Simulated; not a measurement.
**Energy ranking of Si5N structures**

The calculation used DFT PBE, scalar-relativistic, plane waves, PAW. Settings: cutoff 420 eV, Γ-centred meshes spaced at most about 0.3 Å⁻¹, and about 0.25 Å⁻¹ or finer for metals (2π included), Gaussian smearing. Spin is collinear in cells that carry moments; the others ran without spin or lost their moments.

The zero of energy is the elements' standard structures at the same level (N₂ as a molecule); no fitted shifts are applied.

Temperature and zero-point effects are left out. Larger cells and other orderings weren't all tried, so the list isn't exhaustive. No dispersion correction is applied, so the spacing and binding between layers, chains or molecules are poorly described (P-6m2 at 12.6 Å³/atom, P-6m2 at 21.5 Å³/atom), and this can change margins and order among such cells. Kohn–Sham gaps at this level usually fall short of measured ones. The magnetic state reached may not be the lowest.

Invented guesses were relaxed alike, and ends that match in structure, energy and magnetic state were merged. ΔE counts from the first row. Coordination counts Si atoms around N (those within 1.25 times the shortest such distance or 1.15 times the sum of covalent radii, 1.27 where that leaves under three; a plus sign parts nearer from farther groups; the shortest distance is added where it exceeds 1.18 times the sum of covalent radii). The ends were matched against large subsets of the Crystallography Open Database and the Materials Project, so a missing match doesn't prove that a structure is unreported.

| # | reached from | type and space group | atoms | Å³/atom | coordination | ΔE (meV/atom) | gap on mesh (eV) | moments | in databases |
| --- | --- | --- | --- | --- | --- | --- | --- | --- | --- |
| 1 | a relaxed cell, shaken at random and relaxed again | P1 (No. 1) | 12 | 16.6 | N 3 | 0 | 0.59 | none | no match |
| 2 | random cell | Cm (No. 8) | 6 | 16.7 | N 3 | 134 | 0.00 | none | no match |
| 3 | a relaxed cell, shaken at random and relaxed again | Cm (No. 8) | 6 | 17.6 | N 3 | 185 | 0.00 | none | no match |
| 4 | a cell proposed by chemical analogy | P3m1 (No. 156) | 6 | 17.1 | N 1+3 | 207 | 0.00 | none | no match |
| 5 | LiMg5 type (Cm) | Cm (No. 8) | 6 | 14.9 | N 3 | 233 | 0.00 | none | no match |
| 6 | MgIn5 type (P-6m2) | P-6m2 (No. 187) | 6 | 12.6 | N 6 | 502 | 0.00 | none | no match |
| 7 | Zr5Sn type (P-62m) | P-62m (No. 189) | 6 | 13.6 | N 6 from 2.2 Å | 532 | 0.00 | none | no match |
| 8 | random cell | F-43m (No. 216) | 6 | 18.1 | N 4 | 829 | 0.00 | none | no match |
| 9 | random cell | I4/mmm (No. 139) | 6 | 15.2 | N 4+2 | 909 | 0.00 | none | no match |
| 10 | random cell | P-6m2 (No. 187) | 6 | 21.5 | N 2+3 | 929 | 0.00 | none | no match |
| 11 | YCu5 type (P6/mmm) | P6/mmm (No. 191) | 6 | 15.2 | N 6+12 from 2.7 Å | 1197 | 0.00 | parallel, 1.3 μB | no match |
| 12 | random cell | F-43m (No. 216) | 6 | 14.3 | N 16 from 2.9 Å | 1237 | 0.00 | none | no match |

The lowest: Space group P1 (No. 1), triclinic, a = 5.767 Å, b = 5.931 Å, c = 6.260 Å, α = 69.7°, β = 82.1°, γ = 86.2°. Si on its first site is surrounded by 2 N at 1.76–1.77 Å and 2 Si at 2.37 Å; Si on its second site has 2 N at 1.78 Å and 2 Si at 2.40–2.42 Å; Si on its third site is surrounded by 4 Si at 2.34–2.44 Å; around Si on its fourth site lie 4 Si at 2.34–2.47 Å; N on its first site is surrounded by 3 Si at 1.76–1.78 Å; 7 more sites not described. Its energy over the elements is −0.018 eV/atom. The formation energy is too near zero to say whether this cell lies below the elements. An observed structure of this formula, if there is one, may be missing.

```xyz
12
Lattice="5.7669 0.0000 0.0000 0.3939 5.9180 0.0000 0.8579 2.1200 5.8274" Properties=species:S:1:pos:R:3 pbc="T T T"
Si    6.3903    7.6096    5.8221
Si    2.6461    5.4425    0.0955
Si    5.8913    2.5890    2.1754
Si    2.4759    2.3019    2.3275
Si    2.7829    1.8664    0.0516
Si    6.0509    4.0626    5.7536
Si    4.8217    7.0459    3.2703
Si    2.0629    5.1803    4.5781
Si    5.1846    4.9076    2.2606
Si    2.8433    4.6220    2.3604
N     4.9301    6.9991    5.0223
N     2.0669    6.8779    5.1319
```

The second: Space group Cm (No. 8), monoclinic, a = 7.247 Å, b = 6.195 Å, c = 4.477 Å, β = 94.1°. Si on a site of symmetry 1 has 1 N at 1.78 Å, 2 Si at 2.34–2.36 Å and 1 Si at 2.55 Å; Si on a second site of symmetry 1 is surrounded by 4 Si at 2.34–2.50 Å; Si on a site of symmetry m is surrounded by 1 N at 1.80 Å and 4 Si at 2.50–2.55 Å; N has 3 Si at 1.78–1.80 Å. Counting Si atoms around N, the first and the second both have N 3. The first and the second both hold Si–Si bonds in all directions. Cells relaxed within their symmetry can be saddle points. Some types were kept out of the candidates beforehand, so the set may lack a known form.
